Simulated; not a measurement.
Method: DFT PBE, scalar-relativistic, plane waves, PAW. Settings: cutoff 420 eV, Γ-centred meshes spaced at most about 0.3 Å⁻¹, and about 0.25 Å⁻¹ or finer for metals (2π included), Gaussian smearing. Collinear spin in cells that started with moments and kept them past the coarse steps, no spin elsewhere.

These are static total energies at zero pressure.

Two forms of VTe4Mo were relaxed alike.

A. (site moments V -1.0 μB)

```
V Te Mo
1.0
     3.57751    0.00000    0.00000
    -1.78876    3.09822    0.00000
     0.00000    0.00000   17.13915
V Te Mo
1 4 1
Direct
  0.00000 0.00000 0.50000
  0.33333 0.66667 0.39737
  0.33333 0.66667 0.89495
  0.33333 0.66667 0.10505
  0.33333 0.66667 0.60263
  0.00000 0.00000 0.00000
```

B. (site moments V 0.8 μB)

```
V Te Mo
1.0
     3.55778    0.00000    0.00000
    -1.77889    3.08113    0.00000
     0.00000    0.00000   15.29681
V Te Mo
1 4 1
Direct
  0.00000 0.00000 0.00000
  0.66667 0.33333 0.37996
  0.66667 0.33333 0.88569
  0.33333 0.66667 0.11431
  0.33333 0.66667 0.62004
  0.00000 0.00000 0.50000
```

**Question.** Which form is favoured at zero pressure, and by what margin per atom?

**Answer.** A is lower, by 85 meV/atom. A has space group P-6m2 (No. 187), 31.7 Å³/atom and a gap of 0.07 eV on its mesh; B has space group P-3m1 (No. 164), 27.9 Å³/atom and no gap. In A, V has 6 Te at 2.71 Å; Te on its first site is surrounded by 3 V at 2.71 Å; around Mo lie 6 Te at 2.74 Å; 1 more site not described. In B, V has 6 Te at 2.70 Å; around Te on its first site lie 3 Mo at 2.76 Å; Mo has 6 Te at 2.76 Å; 1 more site not described. Both come from invented guesses.

No dispersion correction is applied, so the spacing and binding between layers, chains or molecules are poorly described (P-6m2, P-3m1), and this can change margins and order among such cells. Spin–orbit coupling, which can matter for Te, is left out. Another magnetic order may lie lower. Cells relaxed within their symmetry can be saddle points.

Timing: of two of the runs behind this (PBE cell relaxation; inputs of 6 atoms), the shorter took 15 min of wall time and the longer 17 min, on one thread of AMD EPYC 7R43 (Zen 3). Launch command: `dft run input.yaml --threads 1 --pin off --max-ram 2560MiB --backend cpu --events-out ev --progress --plain --runs-dir out`. The hosts were shared with other jobs. The program was a development build.
